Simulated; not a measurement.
## What a trial cell of BeAu3 relaxes into

Method: DFT PBE, scalar-relativistic, plane waves, PAW. Cutoff 420 eV, Γ-centred k mesh, Gaussian smearing, no spin polarisation in the final step.

BeAu3 was placed on the BiF3 (D0_3) structure type (Fm-3m, No. 225), with Be in place of Bi, Au in place of F, at a guessed volume.

```xyz
4
Lattice="0.0000 3.2566 3.2566 3.2566 0.0000 3.2566 3.2566 3.2566 0.0000" Properties=species:S:1:pos:R:3 pbc="T T T"
Be    0.0000    0.0000    0.0000
Au    3.2566    3.2566    3.2566
Au    1.6283    1.6283    1.6283
Au    4.8850    4.8850    4.8850
```

Cell and atoms relax at zero pressure; the relaxation can't lower the symmetry of the start. After a coarse first stage the cell is made exact in the group found at 0.06 Å.

The zero of energy is the elements' standard structures at the same level; no fitted shifts are applied.

Q: What does it relax into?

A: It keeps Fm-3m (No. 225). The result has the BiF3 (D0_3) structure. Conventional cell: a = 6.364 Å. Be has 8 Au at 2.76 Å and 6 Au at 3.18 Å; Au on Wyckoff site b (1 atom of the primitive cell) is coordinated by 8 Au at 2.76 Å and 6 Be at 3.18 Å; Au on Wyckoff site c (2 atoms of the primitive cell) is coordinated by 4 Au at 2.76 Å, 4 Be at 2.76 Å and 6 Au at 3.18 Å.

```cif
data_structure
_symmetry_space_group_name_H-M 'Fm-3m'
_symmetry_Int_Tables_number 225
_cell_length_a 6.3645
_cell_length_b 6.3645
_cell_length_c 6.3645
_cell_angle_alpha 90.000
_cell_angle_beta 90.000
_cell_angle_gamma 90.000
_cell_volume 257.80
loop_
_atom_site_label
_atom_site_type_symbol
_atom_site_symmetry_multiplicity
_atom_site_Wyckoff_symbol
_atom_site_fract_x
_atom_site_fract_y
_atom_site_fract_z
_atom_site_occupancy
Be1 Be 4 a 0.00000 0.00000 0.00000 1
Au1 Au 4 b 0.50000 0.00000 0.00000 1
Au2 Au 8 c 0.25000 0.75000 0.75000 1
```

Q: What are its volume, energy, density and gap?

A: The volume per atom is 16.11 Å³, the density is 15.46 g/cm³ and the energy over the elements is 0.10 eV/atom. The gap on the 12×12×12 mesh is 0 eV (a metal).

The final run used a 12×12×12 mesh on its 4-atom cell and 0.10 eV smearing. For metals, differences of a few meV/atom aren't resolved. Spin–orbit coupling is left out. Symmetry constrained the relaxation, so the result can be a saddle point.

Cost: 4 runs of about 0.4 core-minutes in all, on Intel Xeon 6975P-C (Granite Rapids) (shared hosts).